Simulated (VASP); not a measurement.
# W2C3 in VASP: relaxation of the atoms with PBE

Aim: the relaxation of the atoms of W2C3 with PBE.

Everything below comes from runs of VASP 6.6.1. Logs are shortened: lines on timing, memory, paths and dates and some standing lists are left out, and cuts for length are marked.

### Step 1. The structure

The cell holds a slab with vacuum, 5 atoms: a = 2.923 Å, b = 2.923 Å, c = 19.854 Å, α = 90.00°, β = 90.00°, γ = 120.00°.

The cell was built by a generator and needn't be a form met in nature.

### Step 2. Relaxation of the atoms, PBE

Contents of INCAR:

```
SYSTEM = W2C3
PREC     = Accurate       ! precision mode
ENCUT    = 520            ! plane-wave cutoff, eV
EDIFF    = 1E-7           ! SCF threshold, eV
ISMEAR   = 1              ! smearing method
SIGMA    = 0.1            ! smearing width, eV
LREAL    = .FALSE.        ! projectors in reciprocal space
LASPH    = .TRUE.         ! aspherical terms in the spheres
NELM     = 120            ! most SCF steps
ALGO     = Fast           ! electronic algorithm
ISIF     = 2              ! what is computed and relaxed
LWAVE    = .FALSE.        ! write WAVECAR
LCHARG   = .FALSE.        ! write CHGCAR
LDIPOL   = .TRUE.       
IDIPOL   = 3            
DIPOL    = 0.5 0.5 0.500
GGA      = PE             ! functional
IBRION   = 2              ! ionic algorithm
NSW      = 90             ! ionic steps
EDIFFG   = -0.02          ! ionic threshold
KPAR     = 2
```

Contents of KPOINTS:

```
regular mesh
0
G
  13 13 1
  0 0 0
```

Contents of POSCAR:

```
W2C3
1.0
    1.4613884900      2.5311991400      0.0000000000
   -2.9227769700      0.0000000000      0.0000000000
    0.0000000000      0.0000000000     19.8544543700
C W
3 2
Selective dynamics
Direct
    0.6666670000      0.3333330000      0.3563432100  F F F
    0.6666670000      0.3333330000      0.5000000000  T T T
    0.6666670000      0.3333330000      0.6436567900  T T T
    0.0000000000      0.0000000000      0.4281716000  T T T
    0.0000000000      0.0000000000      0.5718284000  T T T
```

Potentials or basis: VASP PAW PBE potentials, release 64 (C, W_sv).

Command:

```console
$ cat potpaw_PBE.64/C/POTCAR potpaw_PBE.64/W_sv/POTCAR > POTCAR
$ mpirun -np 2 vasp_std > vasp.out
```

OUTCAR:

```text
SYSTEM = W2C3
   PREC = Accurate
   ENCUT = 520
   EDIFF = 1E-7
   ISMEAR = 1
   LREAL = .FALSE.
   LASPH = .TRUE.
   NELM = 120
   ISIF = 2
   GGA = PE
   IBRION = 2
   NSW = 90
   EDIFFG = -0.02

 ion  position               nearest neighbor table
   1  0.667  0.333  0.356-   4 2.21   4 2.21   4 2.21
   2  0.667  0.333  0.500-   4 2.21   5 2.21   4 2.21   5 2.21   4 2.21   5 2.21
   3  0.667  0.333  0.644-   5 2.21   5 2.21   5 2.21
   4  0.000  0.000  0.428-   1 2.21   2 2.21   1 2.21   1 2.21   2 2.21   2 2.21   5 2.85
   5  0.000  0.000  0.572-   3 2.21   2 2.21   3 2.21   3 2.21   2 2.21   2 2.21   4 2.85

  LATTYP: Found a hexagonal cell.
 ALAT       =     2.9227770023
 C/A-ratio  =     6.7930103304

  Lattice vectors:

 A1 = (   1.4613884900,   2.5311991400,   0.0000000000)
 A2 = (  -2.9227769700,   0.0000000000,   0.0000000000)
 A3 = (   0.0000000000,   0.0000000000,  19.8544543700)

Analysis of symmetry for initial positions (statically):
=====================================================================
 Subroutine PRICEL returns:
 Original cell was already a primitive cell.

 Routine SETGRP: Setting up the symmetry group for a
 hexagonal supercell.

 Subroutine GETGRP returns: Found 12 space group operations
 (whereof 12 operations were pure point group operations)
 out of a pool of 24 trial point group operations.

The static configuration has the point symmetry D_3h.

Analysis of symmetry for dynamics (positions and initial velocities):
=====================================================================
 Subroutine PRICEL returns:
 Original cell was already a primitive cell.

 Routine SETGRP: Setting up the symmetry group for a
 hexagonal supercell.

 Subroutine GETGRP returns: Found 12 space group operations
 (whereof 12 operations were pure point group operations)
 out of a pool of 24 trial point group operations.

The dynamic configuration has the point symmetry D_3h.

Analysis of constrained symmetry for selective dynamics:
=====================================================================
 Subroutine PRICEL returns:
 Original cell was already a primitive cell.

 Routine SETGRP: Setting up the symmetry group for a
 hexagonal supercell.

 Subroutine GETGRP returns: Found  6 space group operations
 (whereof  6 operations were pure point group operations)
 out of a pool of 24 trial point group operations.

The constrained configuration has the point symmetry C_3v.

 Subroutine INISYM returns: Found  6 space group operations
 (whereof  6 operations are pure point group operations),
 and found     1 'primitive' translations

----------------------------------------------------------------------------------------

                                     Primitive cell

  volume of cell :     146.8858

  direct lattice vectors                    reciprocal lattice vectors
     1.461388490  2.531199140  0.000000000     0.000000000  0.395069666  0.000000000
    -2.922776970  0.000000000  0.000000000    -0.342140372  0.197534834  0.000000000
     0.000000000  0.000000000 19.854454370     0.000000000  0.000000000  0.050366531

  length of vectors
     2.922777002  2.922776970 19.854454370     0.395069666  0.395069671  0.050366531

  position of ions in fractional coordinates (direct lattice)
     0.666667000  0.333333000  0.356343210
     0.666667000  0.333333000  0.500000000
     0.666667000  0.333333000  0.643656790
     0.000000000  0.000000000  0.428171600
     0.000000000  0.000000000  0.571828400

  ion indices of the primitive-cell ions
   primitive index   ion index
                 1           1
                 2           2
                 3           3
                 4           4
                 5           5

[... 47 lines left out ...]
  0.384615  0.230769  0.000000      6.000000
  0.307692  0.307692  0.000000      6.000000
   k-points           NKPTS =     21   k-points in BZ     NKDIM =     21   number of bands    NBANDS=     24
   number of dos      NEDOS =    301   number of ions     NIONS =      5
   total plane-waves  NPLWV =  86400
   dimension x,y,z NGX =    24 NGY =   24 NGZ =  150
   dimension x,y,z NGXF=    48 NGYF=   48 NGZF=  300
   ions per type =               3   2
   NGX,Y,Z   is equivalent  to a cutoff of  13.65, 13.65, 12.56 a.u.
   NGXF,Y,Z  is equivalent  to a cutoff of  27.30, 27.30, 25.12 a.u.
 SYSTEM =  W2C3
   PREC   = accura    normal or accurate (medium, high low for compatibility)
   ISTART =      0    job   : 0-new  1-cont  2-samecut
   ICHARG =      2    charge: 1-file 2-atom 10-const
   ISPIN  =      1    spin polarized calculation?
   LNONCOLLINEAR =      F non collinear calculations
   LSORBIT =      F    spin-orbit coupling
   LASPH  =      T    aspherical Exc in radial PAW
   ENCUT  =  520.0 eV  38.22 Ry    6.18 a.u.   5.43  5.43 36.92*2*pi/ulx,y,z
   NELM   =    120;   NELMIN=  2; NELMDL= -5     # of ELM steps
   EDIFF  = 0.1E-06   stopping-criterion for ELM
   LREAL  =      F    real-space projection
   EDIFFG = -.2E-01   stopping-criterion for IOM
   NSW    =     90    number of steps for IOM
   IBRION =      2    ionic relax: 0-MD 1-quasi-New 2-CG
   NFREE  =      1    steps in history (QN), initial steepest desc. (CG)
   ISIF   =      2    stress and relaxation
   ISYM   =      2    0-nonsym 1-usesym 2-fastsym
   POTIM  = 0.5000    time-step for ionic-motion
   TEBEG  =    0.0;   TEEND  =   0.0 temperature during run
   PSTRESS=    0.0 pullay stress
   NELECT =      40.0000    total number of electrons
   NUPDOWN=      -1.0000    fix difference up-down
   EMIN   =  10.00;   EMAX   =-10.00  energy-range for DOS
   EFERMI =   0.00;   METHOD = LEGACY
   ISMEAR =     1;   SIGMA  =   0.10  broadening in eV -4-tet -1-fermi 0-gaus
   EFERMI_NEDOS =   21; number of points for ismear=-14 and -15
   IALGO  =     68    algorithm
   IMIX   =      4    mixing-type and parameters
     AMIX     =   0.40;   BMIX     =  1.00
     AMIX_MAG =   1.60;   BMIX_MAG =  1.00
  volume/ion in A,a.u.               =      29.38       198.25
  Fermi-wavevector in a.u.,A,eV,Ry     =   1.061129  2.005243 15.320088  1.125995
  Thomas-Fermi vector in A             =   2.196534
   LORBIT       =      0    0 simple, 1 ext, 2 COOP (PROOUT), +10 PAW based schemes
   GGA     = PE    functional components
   LHFCALC =     F    Hartree Fock is set to
   AEXX    =    0.0000 exact exchange contribution
   IVDW    =     0    specifies the selected vdW correction
   LEPSILON=     F    determine dielectric tensor
   LRPA    =     F    only Hartree local field effects (RPA)
 conjugate gradient relaxation of ions
 non-spin polarized calculation
 RMM-DIIS sequential band-by-band and
 Methfessel and Paxton  Order N= 1 SIGMA  =   0.10
  energy-cutoff  :      520.00
  volume of cell :      146.89
 maximum number of plane-waves:      4029
 NGX is ok and might be reduce to    24
   NGX = 11   NGY = 11   NGZ = 73

--------------------------------------- Ionic step        1  -------------------------------------------

 number of electron      40.0000007 magnetization

 Free energy of the ion-electron system (eV)
  ---------------------------------------------------
  ext. energy  EPLUGINS =         0.00000000
  ---------------------------------------------------
  free energy    TOTEN  =       -47.01709419 eV

  energy without entropy =      -47.01762301  energy(sigma->0) =      -47.01727047

------------------------ aborting loop because EDIFF is reached ----------------------------------------

  FORCE on cell =-STRESS in cart. coord.  units (eV):
  Direction    XX          YY          ZZ          XY          YZ          ZX
  --------------------------------------------------------------------------------------
  -------------------------------------------------------------------------------------
  Total       -0.5501094     -0.5501094     -9.0677261     -0.0000000      0.0000000      0.0000000
  in kB       -6.0003926     -6.0003928    -98.9074550     -0.0000000      0.0000000      0.0000000
  external PRESSURE =     -36.9694135 kB  Pullay stress =       0.0000000 kB
[... 98 lines left out ...]
  FREE ENERGIE OF THE ION-ELECTRON SYSTEM (eV)
  ---------------------------------------------------
  free  energy   TOTEN  =       -48.2719527698 eV

  energy  without entropy=      -48.2721952974  energy(sigma->0) =      -48.27203361

 vacuum level on the upper side and lower side of the slab       (xc-potential included)         0.004        -0.026

[... ionic steps 4 to 11 ...]

--------------------------------------- Ionic step       12  -------------------------------------------

 number of electron      40.0000004 magnetization

------------------------ aborting loop because EDIFF is reached ----------------------------------------
[... 67 lines left out ...]
  FREE ENERGIE OF THE ION-ELECTRON SYSTEM (eV)
  ---------------------------------------------------
  free  energy   TOTEN  =       -48.8082710142 eV

  energy  without entropy=      -48.8086723979  energy(sigma->0) =      -48.80840481

 dipolmoment           0.000000      0.000000     -0.000015 electrons x Angstroem

--------------------------------------- Ionic step       14  -------------------------------------------

 number of electron      40.0000004 magnetization

 dipolmoment           0.000000      0.000000      0.000030 electrons x Angstroem

 Free energy of the ion-electron system (eV)
  ---------------------------------------------------
  ext. energy  EPLUGINS =         0.00000000
  ---------------------------------------------------
  free energy    TOTEN  =       -48.80884754 eV

  energy without entropy =      -48.80919172  energy(sigma->0) =      -48.80896227

 E-fermi :  -0.6430     XC(G=0):  -5.3036

 val. band max:       -0.7223445001   @ k =   0.0000   0.0000   0.0000
 cond. band min:      -0.5572251952   @ k =   0.3077   0.3077   0.0000
 fundamental gap:      0.1651193049
 Fermi energy:        -0.6429533905

 k-point     1 :       0.0000    0.0000    0.0000
  band No.  band energies     occupation
      1     -74.5835      2.00000
      2     -74.5720      2.00000
      3     -39.0053      2.00000
      4     -38.7565      2.00000
      5     -38.5798      2.00000
      6     -38.5797      2.00000
[... 556 lines left out ...]
     23       1.8050      0.00000
     24       2.3448      0.00000

------------------------ aborting loop because EDIFF is reached ----------------------------------------

 vacuum level on the upper side and lower side of the slab       (xc-potential included)        -0.009        -0.010

  FORCE on cell =-STRESS in cart. coord.  units (eV):
  Direction    XX          YY          ZZ          XY          YZ          ZX
  --------------------------------------------------------------------------------------
  -------------------------------------------------------------------------------------
  Total        7.8865135      7.8865137      0.0380442      0.0000000      0.0000000      0.0000000
  in kB       86.0232182     86.0232206      0.4149724      0.0000002      0.0000000      0.0000000
  external PRESSURE =      57.4871371 kB  Pullay stress =       0.0000000 kB
[... 20 lines left out ...]
  FREE ENERGIE OF THE ION-ELECTRON SYSTEM (eV)
  ---------------------------------------------------
  free  energy   TOTEN  =       -48.8088475408 eV

  energy  without entropy=      -48.8091917158  energy(sigma->0) =      -48.80896227

 reached required accuracy - stopping structural energy minimisation

 vacuum level on the upper side and lower side of the slab         5.422         5.422
```

It took 15 min on 2 MPI ranks of AMD EPYC 7R13 (Zen 3), shared host; peak memory 0.3 GiB.

Results:

```
Free energy               : -48.8088 eV
Energy gained by relaxing : 358.4 meV/atom
Ionic steps               : 14
Band gap on the k mesh    : 0.17 eV, indirect (least direct gap 0.89 eV)
```

Step by step:
```tsv
step	energy change (eV)	largest force (eV/Å)	pressure (GPa)
1	0.0000	5.2466	-3.70
2	-0.8772	5.4109	1.43
3	-1.2549	3.0647	-1.94
4	-1.3644	2.3182	-1.32
5	-1.4208	1.2838	-0.20
6	-1.4934	1.1800	0.41
7	-1.6670	0.9460	2.37
8	-1.7653	0.7240	7.02
9	-1.7787	0.5286	5.55
10	-1.7791	0.4958	5.77
11	-1.7908	0.1479	5.71
12	-1.7913	0.1438	5.70
13	-1.7912	0.1760	5.81
14	-1.7918	0.0159	5.75
```

Final structure:
```xyz
5
Lattice="1.4614 2.5312 0.0000 -2.9228 0.0000 0.0000 0.0000 0.0000 19.8545" Properties=species:S:1:pos:R:3 pbc="T T T"
C     0.0000    1.6875    7.0750
C     0.0000    1.6875    9.6471
C     0.0000    1.6875   12.2195
W     0.0000    0.0000    8.1647
W     0.0000    0.0000   11.1303
```

Levels at points of the mesh, in eV from the valence-band top:
| k point | band 18 | band 19 | band 20 | band 21 | band 22 | band 23 |
| --- | --- | --- | --- | --- | --- | --- |
| (0.00, 0.00, 0.00) | -1.36 | -1.36 | 0.00 | 1.39 | 1.39 | 2.55 |

Caveat: spin-orbit coupling is left out, which moves the levels of the heavy elements. Expect the measured gap to be larger: semilocal functionals such as PBE lack the derivative discontinuity.
